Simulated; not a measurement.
All cells: G0W0@PBE, full frequency by contour deformation, hard PAW set made for 700 eV, band sums completed; response cutoff 200 eV, empty bands to 110 eV before completion, primitive cells on a 4×4×4 mesh, no spin-orbit coupling. Band edges are those of the mesh. The build that completes the sums treats q → 0 its own way. The mesh is coarse, the sums aren't at the basis limit and many cells are compressed or hypothetical, so the values aren't those of the ambient crystals.

Task: Which cell has the renormalisation factor Z of the valence edge equal to 0.80?
A.
```
Hf O
1.0
     0.00000    2.46558    2.46558
     2.46558    0.00000    2.46558
     2.46558    2.46558    0.00000
Hf O
1 2
Direct
  0.00000 0.00000 0.00000
  0.25000 0.25000 0.25000
  0.75000 0.75000 0.75000
```
B.
```
O Rb
1.0
     0.00000    3.03300    3.03300
     3.03300    0.00000    3.03300
     3.03300    3.03300    0.00000
O Rb
1 2
Direct
  0.00000 0.00000 0.00000
  0.25000 0.25000 0.25000
  0.75000 0.75000 0.75000
```
C.
```cif
data_structure
_symmetry_space_group_name_H-M 'P 1'
_symmetry_Int_Tables_number 1
_cell_length_a 3.1537
_cell_length_b 3.1537
_cell_length_c 3.1537
_cell_angle_alpha 60.000
_cell_angle_beta 60.000
_cell_angle_gamma 60.000
_cell_volume 22.18
loop_
_atom_site_label
_atom_site_type_symbol
_atom_site_fract_x
_atom_site_fract_y
_atom_site_fract_z
_atom_site_occupancy
Ga1 Ga 0.00000 0.00000 0.00000 1
N1 N 0.25000 0.25000 0.25000 1
```
D.
```yaml
crystal:
  lattice:
    - [0.00000, 2.93000, 2.93000]
    - [2.93000, 0.00000, 2.93000]
    - [2.93000, 2.93000, 0.00000]
  atoms:
    - { symbol: Bi, position: [0.00000, 0.00000, 0.00000] }
    - { symbol: F, position: [0.25000, 0.25000, 0.25000] }
    - { symbol: F, position: [0.50000, 0.50000, 0.50000] }
    - { symbol: F, position: [0.75000, 0.75000, 0.75000] }
```
E.
```yaml
crystal:
  lattice:
    - [0.00000, 2.19538, 2.19538]
    - [2.19538, 0.00000, 2.19538]
    - [2.19538, 2.19538, 0.00000]
  atoms:
    - { symbol: Si, position: [0.00000, 0.00000, 0.00000] }
    - { symbol: O, position: [0.25000, 0.25000, 0.25000] }
    - { symbol: O, position: [0.75000, 0.75000, 0.75000] }
```

Result: E. The others: Rb2O 0.72, BiF3 0.69, GaN 0.75, HfO2 0.77.

This ran on a trial build of the method. Model cells at fixed atoms, which needn't be the relaxed known crystals.
